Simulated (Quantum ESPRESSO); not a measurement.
# ZrP: work function with PBE

The system is ZrP, a sheet with vacuum.

```xyz
2
Lattice="2.8170 0.0000 0.0000 0.0000 5.0300 0.0000 0.0000 0.0000 23.8000" Properties=species:S:1:pos:R:3 pbc="T T T"
Zr    0.0000    2.5150    7.0001
P     0.0000    0.0000    7.0001
```

The cell was built by a generator and needn't be a form met in nature.

```yaml
Program: Quantum ESPRESSO 7.5
Task: work function
Functional: PBE
Potentials_or_basis: PseudoDojo 0.4.1 SR PBE standard
Cutoff: 898 eV
Density_cutoff: 3592 eV
k_mesh: 9 × 5 × 1
Occupations: fermi-dirac, width 0.05 eV
Spin: no spin polarisation
Boundary_across_the_vacuum: none
Mixing_mode: local-TF
Mixing_beta: 0.3
Most_SCF_iterations: 150
SCF_threshold: 2e-09 Ry
```

```json
{"Band gap on the k mesh": "none (metal or under the smearing width)", "Work function of the upper face": "3.91 eV", "Work function of the lower face": "3.91 eV"}
```

Levels at points of the mesh, in eV from the Fermi level:
| k point | band 6 | band 7 | band 8 | band 9 | band 10 | band 11 |
| --- | --- | --- | --- | --- | --- | --- |
| (0.00, 0.00, 0.00) | -2.12 | -2.08 | -1.92 | -0.05 | 0.11 | 2.92 |

It took 5.4 min on 2 MPI ranks on Intel(R) Xeon(R) Processor @ 2.50GHz (Skylake/Cascade Lake), on a shared host, peak memory 0.56 GiB a rank.
